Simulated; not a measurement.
**LaSi (FeB type): from the first guess to the electronic structure**

Task: find the zero-pressure cell of LaSi (FeB type) and describe its electrons.

Program: an electronic-structure code. Level of theory: DFT r²SCAN, scalar-relativistic, plane waves, PAW (the target; the first runs use scalar-relativistic PBE). These are calculated values, not measurements.

2 further runs of the same task are left out: 2 that didn't finish.

## 1. Starting point

Symmetry: Pnma, No. 62, orthorhombic system. The conventional cell has a = 8.011 Å, b = 4.295 Å, c = 5.909 Å, α = 90.00°, β = 90.00°, γ = 90.00°. Around La (site symmetry m) lie 3 Si at 2.43 to 2.45 Å. Around Si (site symmetry m) lie 3 La at 2.43 to 2.45 Å.

Coordinates:

```cif
data_structure
_symmetry_space_group_name_H-M 'Pnma'
_symmetry_Int_Tables_number 62
_cell_length_a 8.0110
_cell_length_b 4.2949
_cell_length_c 5.9088
_cell_angle_alpha 90.000
_cell_angle_beta 90.000
_cell_angle_gamma 90.000
_cell_volume 203.30
loop_
_atom_site_label
_atom_site_type_symbol
_atom_site_symmetry_multiplicity
_atom_site_Wyckoff_symbol
_atom_site_fract_x
_atom_site_fract_y
_atom_site_fract_z
_atom_site_occupancy
La1 La 4 c 0.82000 0.25000 0.12500 1
Si1 Si 4 c 0.12500 0.25000 0.69000 1
```

## 2. Relaxing cell and atoms (PBE, 4×6×4 mesh)

Contents of input.yaml:

```yaml
crystal:
  lattice:
    - [8.0109995841, 0.0, 0.0]
    - [0.0, 4.2948871291, 0.0]
    - [0.0, 0.0, 5.9087500117]
  atoms:
    - { symbol: La, position: [0.82, 0.25, 0.125] }
    - { symbol: La, position: [0.32, 0.25, 0.375] }
    - { symbol: La, position: [0.18, 0.75, 0.875] }
    - { symbol: La, position: [0.68, 0.75, 0.625] }
    - { symbol: Si, position: [0.125, 0.25, 0.69] }
    - { symbol: Si, position: [0.625, 0.25, 0.81] }
    - { symbol: Si, position: [0.875, 0.75, 0.31] }
    - { symbol: Si, position: [0.375, 0.75, 0.19] }
basis:
  ecutwfc: 420
  ecutrho_ratio: 4
kpoints:
  mp_grid: { grid: [4, 6, 4] }
hamiltonian:
  xc: pbe
scf:
  occupations: { method: gaussian, width: 0.05 }
output:
  forces: true
  stress: true
  eigenvalues: true
relax:
  f_tol: 0.03
  max_steps: 60
  cell: { stress_tol: 0.3 }
```

Command:

```bash
$ dft run input.yaml --threads 4 --pin off --max-ram 8192MiB --backend cpu --events-out ev --progress --plain --runs-dir out
```

What it wrote:

```text
Warning: RAYON_NUM_THREADS=4 ignored (pool sized by the plan → 4); use --threads N
Engine: dft, x86_64-unknown-linux-gnu
Pseudopotentials: kind: paw
Pseudopotential: La, paw, valence charge 11, recommended cutoff 420 eV (normal), La.paw
Pseudopotential: Si, paw, valence charge 4, recommended cutoff 420 eV (normal), Si.paw
Functional definition: PBE
  parameter kappa = 0.804
  parameter beta = 0.06672455060314922
  exchange = pbe_x(kappa = kappa, mu = beta*pi^2/3)
  correlation = pbe_c(beta = beta)
Crystal: 8 atoms, lattice volume = 203.298 Å³
Basis set: ecut = 420 eV, 3963 PW (Γ), exchange–correlation on 108×60×80 points (8 copies of the dense FFT grid, shifted against one another)
Bands: 38, of which v1, the nominal top of the filled ones, is band 30 counted from 1 (29 counted from 0)
Symmetry: 8 space group operations
Space group: Pnma (ITA 62), of the structure as read, at distance tolerance 5.9e-5 Å
k-points: 36 of 96
Non-local potential: La, projectors of the file, l = 0: 3, l = 1: 2, l = 2: 2, l = 3: 3
Non-local potential: Si, projectors of the file, l = 0: 2, l = 1: 2, l = 2: 2
PAW form: soft (Blöchl's): semilocal exchange-correlation on the pseudo side does not see the compensation charge
PAW one-centre angular grid: La, 590 points (default); XC on 64 Gauss nodes
PAW one-centre angular grid: Si, 110 points (default); XC on 64 Gauss nodes
Initial density: superposition of atomic densities (neutral atoms: chi_scale 0, normalization atom), corrected by the library's trained network
Initial wavefunctions: pseudopotential atomic-orbital guess
Functional: x = pbe(κ = 0.804, μ = 0.2195149727645171), c = pbe(β = 0.06672455060314922)
SCF iter   1: F=—  HF=-27532.540086 eV  |F-HF|=—  |Δ(HF+E_count)|=         —  Δρ=4.44e-3  dr2=3.98e-2  ethr=1.77e-3  ⟨swp⟩=8.5  Hψ=7712  notcnv=0
preconditioner: auto → Kerker (q_TF=auto, 2.226 Å⁻¹)  [metal: Δε(μ)=0.022 eV  Ē_g=10.113 eV  σ=0.050 eV  W_gap=0.23  n_scr=38 (ndim 8)  ℏωp=18.8 eV  f_vac=0.000  D(μ)=3.69/eV (n_scr^D=20)]
SCF iter   2: F=—  HF=-27532.538963 eV  |F-HF|=—  |Δ(HF+E_count)|=   1.12e-3  Δρ=2.63e-3  dr2=1.46e-2  ethr=6.64e-5  ⟨swp⟩=2.1  Hψ=2399  notcnv=0  defer=11
SCF iter   3: F=—  HF=-27532.539003 eV  |F-HF|=—  |Δ(HF+E_count)|=   3.93e-5  Δρ=4.49e-4  dr2=5.59e-4  ethr=2.44e-5  ⟨swp⟩=3.0  Hψ=2283  notcnv=0  defer=11
SCF iter   4: F=—  HF=-27532.539093 eV  |F-HF|=—  |Δ(HF+E_count)|=   8.99e-5  Δρ=1.80e-4  dr2=9.92e-5  ethr=9.32e-7  ⟨swp⟩=1.7  Hψ=1675  notcnv=0  defer=11
SCF iter   5: F=—  HF=-27532.539121 eV  |F-HF|=—  |Δ(HF+E_count)|=   2.86e-5  Δρ=4.18e-5  dr2=5.17e-6  ethr=1.65e-7  ⟨swp⟩=2.7  Hψ=1943  notcnv=0  defer=11
SCF iter   6: F=—  HF=-27532.539122 eV  |F-HF|=—  |Δ(HF+E_count)|=   1.16e-6  Δρ=1.02e-5  dr2=3.10e-7  ethr=8.61e-9  ⟨swp⟩=2.9  Hψ=2405  notcnv=0  defer=11
SCF iter   7: F=-27532.539122 eV  HF=-27532.539122 eV  |F-HF|=3.41e-9  |Δ(HF+E_count)|=   2.84e-8  Δρ=3.74e-6  dr2=4.25e-8  ethr=1.67e-10  ⟨swp⟩=12.6  Hψ=7019  notcnv=0
SCF 1 converged in 7 iterations: F = -27532.539122 eV  dr2 = 4.25e-8
relax step   1: F+E_penalty+E_count = -27532.53912234 eV  Δ(F+E_penalty+E_count) = +0.000e0 eV  max|allowed force component| = 5.070e0 eV/Å  Δτ_max = 0.0000 Å  P = +29.523 GPa  Ω = 203.298 Å³  (7 SCF iters, dr2 threshold 1.00e-7 eV, accepted)
Crystal: 8 atoms, lattice volume = 221.446 Å³
Basis set: ecut = 420 eV, 4369 PW (Γ), exchange–correlation on 108×60×80 points (8 copies of the dense FFT grid, shifted against one another)
Initial density: handed on by an earlier stage of this run
Initial wavefunctions: those handed on with the density
iter 1 solved again at ethr=8.56e-4 eV; its pass at ethr=3.10e-3 eV (dr2=5.14e-1 eV) is discarded
SCF iter   1: F=—  HF=-27538.470932 eV  |F-HF|=—  |Δ(HF+E_count)|=         —  Δρ=1.03e-2  dr2=5.17e-1  ethr=8.56e-4  ⟨swp⟩=1.0  Hψ=9512  notcnv=0
preconditioner: auto → Kerker (q_TF=auto, 2.195 Å⁻¹)  [metal: Δε(μ)=0.014 eV  Ē_g=10.049 eV  σ=0.050 eV  W_gap=0.16  n_scr=38 (ndim 8)  ℏωp=18.0 eV  f_vac=0.000  D(μ)=5.70/eV (n_scr^D=38)]
SCF iter   2: F=—  HF=-27538.364934 eV  |F-HF|=—  |Δ(HF+E_count)|=   1.06e-1  Δρ=6.34e-3  dr2=2.03e-1  ethr=8.56e-4  ⟨swp⟩=1.0  Hψ=1368  notcnv=0
SCF iter   3: F=—  HF=-27538.313359 eV  |F-HF|=—  |Δ(HF+E_count)|=   5.16e-2  Δρ=1.22e-3  dr2=3.37e-3  ethr=3.38e-4  ⟨swp⟩=3.6  Hψ=2452  notcnv=0  defer=2
SCF iter   4: F=—  HF=-27538.314041 eV  |F-HF|=—  |Δ(HF+E_count)|=   6.82e-4  Δρ=3.60e-4  dr2=8.15e-4  ethr=5.61e-6  ⟨swp⟩=2.3  Hψ=2352  notcnv=0
SCF iter   5: F=—  HF=-27538.313903 eV  |F-HF|=—  |Δ(HF+E_count)|=   1.37e-4  Δρ=9.13e-5  dr2=2.96e-5  ethr=1.36e-6  ⟨swp⟩=2.3  Hψ=2057  notcnv=0
SCF iter   6: F=—  HF=-27538.313711 eV  |F-HF|=—  |Δ(HF+E_count)|=   1.93e-4  Δρ=1.86e-5  dr2=1.15e-6  ethr=4.94e-8  ⟨swp⟩=2.2  Hψ=2029  notcnv=0
SCF iter   7: F=-27538.313711 eV  HF=-27538.313711 eV  |F-HF|=2.06e-8  |Δ(HF+E_count)|=   5.43e-7  Δρ=4.74e-6  dr2=6.92e-8  ethr=1.33e-9  ⟨swp⟩=9.2  Hψ=7348  notcnv=0
SCF 2 converged in 7 iterations: F = -27538.313711 eV  dr2 = 6.92e-8
relax step   2: F+E_penalty+E_count = -27538.31371127 eV  Δ(F+E_penalty+E_count) = -5.775e0 eV  max|allowed force component| = 3.660e0 eV/Å  Δτ_max = 0.1419 Å  P = +16.043 GPa  Ω = 221.446 Å³  energy of the carried Pulay correction = -1.581e-3 eV  (7 SCF iters, dr2 threshold 8.00e-7 eV, accepted)
Crystal: 8 atoms, lattice volume = 233.294 Å³
Basis set: ecut = 420 eV, 4541 PW (Γ), exchange–correlation on 108×60×80 points (8 copies of the dense FFT grid, shifted against one another)
iter 1 solved again at ethr=6.85e-4 eV; its pass at ethr=3.10e-3 eV (dr2=4.11e-1 eV) is discarded
SCF iter   1: F=—  HF=-27542.095883 eV  |F-HF|=—  |Δ(HF+E_count)|=         —  Δρ=9.17e-3  dr2=4.15e-1  ethr=6.85e-4  ⟨swp⟩=1.1  Hψ=9651  notcnv=0
preconditioner: auto → Kerker (q_TF=auto, 2.176 Å⁻¹)  [metal: Δε(μ)=0.016 eV  Ē_g=10.049 eV  σ=0.050 eV  W_gap=0.18  n_scr=38 (ndim 8)  ℏωp=17.5 eV  f_vac=0.000  D(μ)=7.01/eV (n_scr^D=52)]
SCF iter   2: F=—  HF=-27542.019516 eV  |F-HF|=—  |Δ(HF+E_count)|=   7.64e-2  Δρ=5.75e-3  dr2=1.64e-1  ethr=6.85e-4  ⟨swp⟩=3.2  Hψ=1738  notcnv=0
SCF iter   3: F=—  HF=-27541.982446 eV  |F-HF|=—  |Δ(HF+E_count)|=   3.71e-2  Δρ=1.09e-3  dr2=3.33e-3  ethr=2.74e-4  ⟨swp⟩=3.8  Hψ=2460  notcnv=0
SCF iter   4: F=—  HF=-27541.982571 eV  |F-HF|=—  |Δ(HF+E_count)|=   1.25e-4  Δρ=3.25e-4  dr2=5.56e-4  ethr=5.55e-6  ⟨swp⟩=2.0  Hψ=2420  notcnv=0
SCF iter   5: F=—  HF=-27541.982150 eV  |F-HF|=—  |Δ(HF+E_count)|=   4.21e-4  Δρ=9.28e-5  dr2=2.88e-5  ethr=9.27e-7  ⟨swp⟩=2.7  Hψ=2321  notcnv=0
SCF iter   6: F=—  HF=-27541.982157 eV  |F-HF|=—  |Δ(HF+E_count)|=   6.98e-6  Δρ=2.32e-5  dr2=2.18e-6  ethr=4.80e-8  ⟨swp⟩=2.5  Hψ=2093  notcnv=0
SCF iter   7: F=-27541.982157 eV  HF=-27541.982157 eV  |F-HF|=7.84e-8  |Δ(HF+E_count)|=   7.57e-7  Δρ=6.38e-6  dr2=1.95e-7  ethr=1.33e-9  ⟨swp⟩=10.2  Hψ=8286  notcnv=0
SCF 3 converged in 7 iterations: F = -27541.982157 eV  dr2 = 1.95e-7
relax step   3: F+E_penalty+E_count = -27541.98215721 eV  Δ(F+E_penalty+E_count) = -3.668e0 eV  max|allowed force component| = 2.732e0 eV/Å  Δτ_max = 0.1947 Å  P = +7.326 GPa  Ω = 233.294 Å³  energy of the carried Pulay correction = -2.543e-3 eV  (7 SCF iters, dr2 threshold 8.00e-7 eV, accepted)
[... from here on, the SCF cycles and remarks between the steps are left out ...]
relax step   4: F+E_penalty+E_count = -27544.08889630 eV  Δ(F+E_penalty+E_count) = -2.107e0 eV  max|allowed force component| = 1.925e0 eV/Å  Δτ_max = 0.1949 Å  P = +1.864 GPa  Ω = 238.280 Å³  energy of the carried Pulay correction = -2.933e-3 eV  (7 SCF iters, dr2 threshold 8.00e-7 eV, accepted)
relax step   5: F+E_penalty+E_count = -27545.63067276 eV  Δ(F+E_penalty+E_count) = -1.542e0 eV  max|allowed force component| = 1.768e0 eV/Å  Δτ_max = 0.2000 Å  P = +0.108 GPa  Ω = 229.488 Å³  energy of the carried Pulay correction = -2.240e-3 eV  (6 SCF iters, dr2 threshold 8.00e-7 eV, accepted)
relax step   6: F+E_penalty+E_count = -27546.88511997 eV  Δ(F+E_penalty+E_count) = -1.254e0 eV  max|allowed force component| = 1.185e0 eV/Å  Δτ_max = 0.1986 Å  P = -1.203 GPa  Ω = 223.750 Å³  energy of the carried Pulay correction = -1.773e-3 eV  (6 SCF iters, dr2 threshold 8.00e-7 eV, accepted)
relax step   7: F+E_penalty+E_count = -27547.55669325 eV  Δ(F+E_penalty+E_count) = -6.716e-1 eV  max|allowed force component| = 4.444e-1 eV/Å  Δτ_max = 0.1949 Å  P = -1.239 GPa  Ω = 218.742 Å³  energy of the carried Pulay correction = -1.354e-3 eV  (6 SCF iters, dr2 threshold 8.00e-7 eV, accepted)
relax step   8: F+E_penalty+E_count = -27548.21185173 eV  Δ(F+E_penalty+E_count) = -6.552e-1 eV  max|allowed force component| = 7.502e-1 eV/Å  Δτ_max = 0.2000 Å  P = -2.365 GPa  Ω = 220.356 Å³  energy of the carried Pulay correction = -1.490e-3 eV  (6 SCF iters, dr2 threshold 8.00e-7 eV, accepted)
relax step   9: F+E_penalty+E_count = -27548.85835658 eV  Δ(F+E_penalty+E_count) = -6.465e-1 eV  max|allowed force component| = 5.733e-1 eV/Å  Δτ_max = 0.1939 Å  P = -2.556 GPa  Ω = 216.869 Å³  energy of the carried Pulay correction = -1.195e-3 eV  (6 SCF iters, dr2 threshold 8.00e-7 eV, accepted)
relax step  10: F+E_penalty+E_count = -27549.31346191 eV  Δ(F+E_penalty+E_count) = -4.551e-1 eV  max|allowed force component| = 5.057e-1 eV/Å  Δτ_max = 0.1388 Å  P = -0.995 GPa  Ω = 208.736 Å³  energy of the carried Pulay correction = -4.884e-4 eV  (6 SCF iters, dr2 threshold 8.00e-7 eV, accepted)
relax step  11: F+E_penalty+E_count = -27549.47776586 eV  Δ(F+E_penalty+E_count) = -1.643e-1 eV  max|allowed force component| = 1.915e-1 eV/Å  Δτ_max = 0.1014 Å  P = -0.001 GPa  Ω = 205.429 Å³  energy of the carried Pulay correction = -1.929e-4 eV  (7 SCF iters, dr2 threshold 8.00e-7 eV, accepted)
relax step  12: F+E_penalty+E_count = -27549.51902980 eV  Δ(F+E_penalty+E_count) = -4.126e-2 eV  max|allowed force component| = 4.061e-2 eV/Å  Δτ_max = 0.0221 Å  P = +0.052 GPa  Ω = 205.075 Å³  energy of the carried Pulay correction = -1.610e-4 eV  (5 SCF iters, dr2 threshold 8.00e-7 eV, accepted)
relax step  13: F+E_penalty+E_count = -27549.52027474 eV  Δ(F+E_penalty+E_count) = -1.245e-3 eV  max|allowed force component| = 1.856e-2 eV/Å  Δτ_max = 0.0094 Å  P = +0.029 GPa  Ω = 205.198 Å³  energy of the carried Pulay correction = -1.721e-4 eV  (5 SCF iters, dr2 threshold 1.03e-7 eV, accepted)
Basis set: ecut = 420 eV, 4009 PW (Γ), exchange–correlation on 120×54×90 points (8 copies of the dense FFT grid, shifted against one another)
Initial wavefunctions: pseudopotential atomic-orbital guess (no wavefunctions were taken with the density)
iter 1 solved again at ethr=5.22e-7 eV; its pass at ethr=3.10e-3 eV (dr2=3.13e-4 eV) is discarded
SCF iter   1: F=—  HF=-27549.521187 eV  |F-HF|=—  |Δ(HF+E_count)|=         —  Δρ=4.53e-5  dr2=4.81e-7  ethr=5.22e-7  ⟨swp⟩=3.5  Hψ=10935  notcnv=0
eigensolver tolerance schedule: the retry pair's looser diagonalisation over-reported the residual by 649.63 of it (diagonalisation noise at 0.12 of the residual, at the tolerance the schedule requests for it); recorded, not acted on — ethr = c·dr2/N_el stays at c = 1.0e-1
preconditioner: auto → Kerker (q_TF=auto, 2.223 Å⁻¹)  [metal: Δε(μ)=0.028 eV  Ē_g=10.402 eV  σ=0.050 eV  W_gap=0.31  n_scr=42 (ndim 8)  ℏωp=18.7 eV  f_vac=0.000  D(μ)=7.72/eV (n_scr^D=64)]
SCF iter   2: F=—  HF=-27549.521201 eV  |F-HF|=—  |Δ(HF+E_count)|=   1.44e-5  Δρ=2.43e-5  dr2=1.49e-7  ethr=8.02e-10  ⟨swp⟩=2.3  Hψ=2498  notcnv=0
SCF iter   3: F=-27549.521202 eV  HF=-27549.521202 eV  |F-HF|=1.09e-10  |Δ(HF+E_count)|=   1.42e-6  Δρ=9.20e-7  dr2=1.85e-9  ethr=4.80e-12  ⟨swp⟩=8.1  Hψ=8001  notcnv=0
SCF 14 converged in 3 iterations: F = -27549.521202 eV  dr2 = 1.85e-9
relax step  14: F+E_penalty+E_count = -27549.52120245 eV  Δ(F+E_penalty+E_count) = -9.277e-4 eV  max|allowed force component| = 1.849e-2 eV/Å  Δτ_max = 0.0000 Å  P = +0.035 GPa  Ω = 205.198 Å³  stress off target by 1.04e-1 GPa  SCF on the basis re-selected at this cell (its energy is not comparable with the rows above)  (3 SCF iters)
basis re-selected at this cell: Δ(F+E_penalty+E_count) = -9.277e-4 eV, ΔP = +0.005 GPa vs the last step (what re-selecting the basis moved, of the pressure what is left beyond the Pulay correction that the steps carried, after the strain that the cell walked since its last selection, with what the two solves' SCF thresholds leave and, on support functions, any second-order correction that the steps lacked; it is no measure of the basis error at this ecutwfc). The dense FFT grid was sized anew with the basis: this SCF ran on 60×27×45 points, the steps before it on 54×30×40, so part of this shift can come from that change (see relax.cell in the input reference). This SCF's stress stands 1.04e-1 GPa from its target on what of the cell is left free (relax.cell.stress_tol is 3.00e-1 GPa) and its largest allowed force component is 1.85e-2 eV/Å (relax.f_tol is 3.00e-2 eV/Å): within both
SCF converged after 3 iterations
Free energy (F): -27549.521202 eV
Harris-Foulkes:  -27549.521202 eV  (|F-HF|=1.09e-10)
Internal energy: -27549.511552 eV  (E = F + TS)
E sigma→0 (E₀):  -27549.516377 eV
Entropy (-TS):   -0.009650 eV (-1.206 meV/atom)
Fermi energy:    10.642462 eV
--- Per-component energies (eV) ---
  E_band       = -103.390665
  E_kinetic    = 931.151776
  E_local      = -1339.631584  (includes V_loc(G=0)·N_el)
  E_nonlocal   = 481.722989
  E_hartree    = 432.733083
  E_xc         = -780.381229
  E_vxc        = -780.308719  (∫ρ·V_xc dr)
  E_paw        = -23714.581066  (= ΣΔE_a)
  E_vpaw       = -261.791046  (= ΣTr[D̂ρ^β])
  E_aug_tail   = 0.000025  (compensation charges beyond the density's cutoff)
  E_ewald      = -3560.525547
  E_smearing   = -0.009650  (= −TS)
  E_closure    = -0.000000  (closes the sum)
  Σ components = -27549.521202   (vs F -27549.521202, Δ=0.00e0)
--- Forces (eV/Å), atoms counted from 1 ---
  atom   1  La    -0.01018391     0.00000000     0.00046627
  atom   2  La    -0.01018391     0.00000000    -0.00046627
  atom   3  La     0.01018391    -0.00000000    -0.00046627
  atom   4  La     0.01018391    -0.00000000     0.00046627
  atom   5  Si    -0.00732819     0.00000000     0.01848612
  atom   6  Si    -0.00732819     0.00000000    -0.01848612
  atom   7  Si     0.00732819    -0.00000000    -0.01848612
  atom   8  Si     0.00732819    -0.00000000     0.01848612
  max |Σ_I F_I| component: 4.34e-18 eV/Å
--- Stress (GPa, compression-positive) ---
        0.054720       0.000000       0.000000
        0.000000      -0.054270      -0.000000
        0.000000      -0.000000       0.104200
  P = ⅓ Tr σ = 0.0349 GPa (0.349 kbar)
--- Band table (eV; the first three rows and the last of 36) ---
  k-point 0: bands = ["-21.8806", "-21.8275", "-21.7657", "-21.7282", "-6.0285", "-6.0201", "-5.9934", "-5.7206", "-5.5708", "-5.5189", "-5.4021", "-5.3913", "-5.2437", "-5.2310", "-5.2039", "-5.1505", "0.9613", "1.8804", "5.2807", "5.7877", "7.0265", "8.1148", "8.2210", "8.5713", "8.9129", "8.9240", "9.6013", "9.8958", "11.0082", "11.0256", "11.3423", "11.5065", "11.5204", "11.5340", "11.7731", "11.8424", "11.9181", "12.2602"]
  k-point 1: bands = ["-21.8640", "-21.8131", "-21.7827", "-21.7428", "-6.1300", "-5.9276", "-5.8633", "-5.7687", "-5.5538", "-5.4795", "-5.3834", "-5.3572", "-5.3550", "-5.2848", "-5.2287", "-5.1871", "1.1731", "1.8038", "5.4051", "5.6756", "7.2102", "8.1462", "8.2955", "8.5882", "8.6986", "9.0525", "9.3268", "10.0420", "10.3051", "10.9238", "10.9632", "11.4407", "11.6522", "11.6953", "11.8353", "11.9265", "12.0721", "12.1373"]
  k-point 2: bands = ["-21.8236", "-21.8236", "-21.7780", "-21.7780", "-6.0597", "-6.0597", "-5.7107", "-5.7107", "-5.5318", "-5.5318", "-5.3831", "-5.3831", "-5.3223", "-5.3223", "-5.2734", "-5.2734", "1.5590", "1.5590", "5.5428", "5.5428", "7.8538", "7.8538", "8.3358", "8.3358", "8.7999", "8.7999", "9.6000", "9.6000", "10.1532", "10.1532", "11.2382", "11.2382", "11.7696", "11.7696", "12.0305", "12.0305", "12.2458", "12.2458"]
  k-point 35: bands = ["-21.7707", "-21.7707", "-21.7707", "-21.7707", "-6.0585", "-6.0585", "-6.0585", "-6.0585", "-5.5600", "-5.5600", "-5.5600", "-5.5600", "-5.3282", "-5.3282", "-5.3282", "-5.3282", "3.2181", "3.2181", "3.2181", "3.2181", "7.8300", "7.8300", "7.8300", "7.8300", "9.0436", "9.0436", "9.0436", "9.0436", "10.4287", "10.4287", "10.4287", "10.4287", "12.0185", "12.0185", "12.0185", "12.0185", "12.3533", "12.3533"]
--- Relaxed structure (13 steps of the walk, 13 accepted, 1 SCFs on fresh bases) ---
  F+E_penalty+E_count = -27549.52120245 eV   max|allowed force component| = 1.849e-2 eV/Å   (the final SCF, on the basis selected at the relaxed cell)
  cell:  # Å, volume = 205.1982 Å³
    - [8.420824025836568, 4.1646623586345405e-33, -3.279889262560862e-33]
    - [2.0369295125989278e-33, 4.024753726161313, 1.1253929774540432e-33]
    - [-2.419179468813873e-33, 1.548274860040879e-33, 6.054517745070653]
  atoms:
    - { symbol: La, position: [0.8206659963536219, 0.25, 0.11373672849623308] }
    - { symbol: La, position: [0.3206659963536221, 0.25, 0.38626327150376694] }
    - { symbol: La, position: [0.1793340036463781, 0.7499999999999999, 0.8862632715037668] }
    - { symbol: La, position: [0.6793340036463783, 0.7499999999999999, 0.6137367284962331] }
    - { symbol: Si, position: [-0.03327236167148689, 0.25, 0.6152642510275909] }
    - { symbol: Si, position: [0.46672763832851305, 0.25, 0.8847357489724096] }
    - { symbol: Si, position: [1.0332723616714872, 0.7499999999999999, 0.3847357489724093] }
    - { symbol: Si, position: [0.5332723616714871, 0.7499999999999999, 0.11526425102759068] }
```

Wall time 25 s (4 threads of AMD EPYC 9R45 (Zen 5), shared host); peak memory 0.81 GiB.

The steps of the relaxation:

```
step  energy from step 1 (meV/atom)  largest force component (eV/Å)  pressure (GPa)  volume (Å³/atom)
   1                            0.0                           5.070           29.52            25.412
   2                         -721.8                           3.660           16.04            27.681
   3                        -1180.4                           2.732            7.33            29.162
   4                        -1443.7                           1.925            1.86            29.785
   5                        -1636.4                           1.768            0.11            28.686
   6                        -1793.2                           1.185           -1.20            27.969
   7                        -1877.2                           0.444           -1.24            27.343
   8                        -1959.1                           0.750           -2.36            27.544
   9                        -2039.9                           0.573           -2.56            27.109
  10                        -2096.8                           0.506           -1.00            26.092
  11                        -2117.3                           0.191            0.00            25.679
  12                        -2122.5                           0.041            0.05            25.634
  13                        -2122.6                           0.019            0.03            25.650
  14                        -2122.8                           0.018            0.03            25.650
```

Step 1 is the start. Step 14 repeats the geometry before it on a plane-wave basis chosen anew for the final cell, which shifts the energy by -0.1 meV/atom.

Result: volume 25.650 Å³/atom, pressure 0.03 GPa, a metal on this mesh.

[end of part 1 of 3]
